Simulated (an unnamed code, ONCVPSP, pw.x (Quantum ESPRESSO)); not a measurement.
**Be (Z = 4): does the ONCV potential hold in the solid?**

Be, optimised norm-conserving Vanderbilt (ONCV), made with ONCVPSP 4.0.1.1 (patched build) (PBEsol, scalar-relativistic). Core [He], reference 2s2. Waves: 2s: rc 1.75 bohr, ncon 4, nbas 7, qcut 3.4 1/bohr, 3 projectors, debl 1.7 Ha; p scattering state at 0.41 Ha: rc 1.80 bohr, ncon 4, nbas 9, qcut 4.8 1/bohr, 2 projectors, debl 3.4 Ha; d scattering state at 0.06 Ha: rc 1.75 bohr, ncon 4, nbas 8, qcut 5 1/bohr, 3 projectors, debl 0.4 Ha. Local part: polynomial inside 1.30 bohr (lpopt 5, dvloc0 0 Ha). Core correction: none.

In the p channel the program set the typed energies aside and used 0.050, 3.450 Ha.

Crystal test: bcc Be in pw.x 7.5, no spin, 18³ k-points, Fermi–Dirac smearing 0.01 Ry, cutoffs 65/260 Ry. The reference is all-electron LAPW (unnamed code) with the same functional, mesh and smearing; V0 and B0 come from Birch–Murnaghan fits to the pressures at five volumes. Errors are pseudo minus all-electron; Δ is the rms difference of the E(V) curves that follow from these fits, minima aligned, over ±6 % about the mean V0. Mesh and smearing are coarse, so the numbers serve the comparison and aren't converged zero-temperature values; the lattice is a test structure that the element need not adopt.

All-electron: a0 = 2.493 Å (V0 = 7.75 Å³/atom), B0 = 123.4 GPa.

Question: How far does the potential miss the all-electron equation of state?

Answer: mean pressure error (GPa): -3.46; a0 (Å): 2.469; a0 error (%): -0.97; B0 error (%): +0.3; Δ (meV/atom): 6.0. This is a poor potential for the solid. The generator flags a localised state at positive energy (d at 11 eV). Atomic configuration tests: 1 of 4 tests not solved or not reliable.

| V (Å³/atom) | P all-electron (GPa) | P pseudo (GPa) |
| --- | --- | --- |
| 7.360 | 6.91 | 2.85 |
| 7.553 | 3.26 | -0.47 |
| 7.747 | 0.00 | -3.43 |
| 7.941 | -2.92 | -6.08 |
| 8.134 | -5.53 | -8.45 |

Question: At the middle volume, how do free energy and pressure move when the wave cutoff is lowered (ecutrho kept at four times it)?

Answer:

```json
{"cutoff (Ry)": "29", "shift of F (meV/atom)": "+8.9", "shift of P (GPa)": "+0.07"}
{"cutoff (Ry)": "39", "shift of F (meV/atom)": "+4.4", "shift of P (GPa)": "+0.19"}
{"cutoff (Ry)": "52", "shift of F (meV/atom)": "+3.4", "shift of P (GPa)": "+0.18"}
```

Input at the middle volume:

```
&control
  calculation='scf', prefix='x', pseudo_dir='./', outdir='./tmp', tstress=.true., disk_io='none'
/
&system
  ibrav=0, nat=1, ntyp=1, ecutwfc=65, ecutrho=260, nbnd=8,
  occupations='smearing', smearing='fd', degauss=0.01
/
&electrons
  conv_thr=1e-09, mixing_beta=0.4, electron_maxstep=70
/
ATOMIC_SPECIES
Be 1.0 Be.UPF
CELL_PARAMETERS angstrom
  -1.24649686 1.24649686 1.24649686
  1.24649686 -1.24649686 1.24649686
  1.24649686 1.24649686 -1.24649686
ATOMIC_POSITIONS crystal
Be 0.0000 0.0000 0.0000
K_POINTS automatic
18 18 18 0 0 0
```

```bash
pw.x < Be.scf.in > Be.scf.out
```

Lines of the output:

```
Message from routine setup:
     using ibrav=0 with symmetry is DISCOURAGED, use correct ibrav instead
     lattice parameter (alat)  =       4.0799  a.u.
     unit-cell volume          =      52.2793 (a.u.)^3
     number of electrons       =         2.00
     number of Kohn-Sham states=            8
     kinetic-energy cutoff     =      65.0000  Ry
     charge density cutoff     =     260.0000  Ry
     scf convergence threshold =      1.0E-09
     Exchange-correlation= PBESOL
     number of k points=   195  Fermi-Dirac smearing, width (Ry)=  0.0100
     iteration #  1     ecut=    65.00 Ry     beta= 0.40
     total energy              =      -2.27095153 Ry
     estimated scf accuracy    <       0.00008070 Ry
     iteration #  2     ecut=    65.00 Ry     beta= 0.40
     total energy              =      -2.27145806 Ry
     estimated scf accuracy    <       0.00002930 Ry
     iteration #  3     ecut=    65.00 Ry     beta= 0.40
     total energy              =      -2.27147474 Ry
     estimated scf accuracy    <       0.00000003 Ry
     iteration #  4     ecut=    65.00 Ry     beta= 0.40
     total energy              =      -2.27147481 Ry
     estimated scf accuracy    <          4.3E-09 Ry
     iteration #  5     ecut=    65.00 Ry     beta= 0.40
     the Fermi energy is     9.0292 ev
!    total energy              =      -2.27147481 Ry
     estimated scf accuracy    <          1.2E-10 Ry
     smearing contrib. (-TS)   =      -0.00061601 Ry
     The total energy is F=E-TS. E is the sum of the following terms:
     one-electron contribution =       2.00157668 Ry
     hartree contribution      =       0.00138904 Ry
     xc contribution           =      -1.18388587 Ry
     ewald contribution        =      -3.08993864 Ry
     convergence has been achieved in   5 iterations
          total   stress  (Ry/bohr**3)                   (kbar)     P=      -34.29
     Message from routine punch:
     Nothing written, as per user request (disk_io='none')
```

The run at the middle volume (195 k-points, 5 iterations) took about 16 s on one core of a shared host (Neoverse-N1, 64 threads, 124 GiB, load 53).
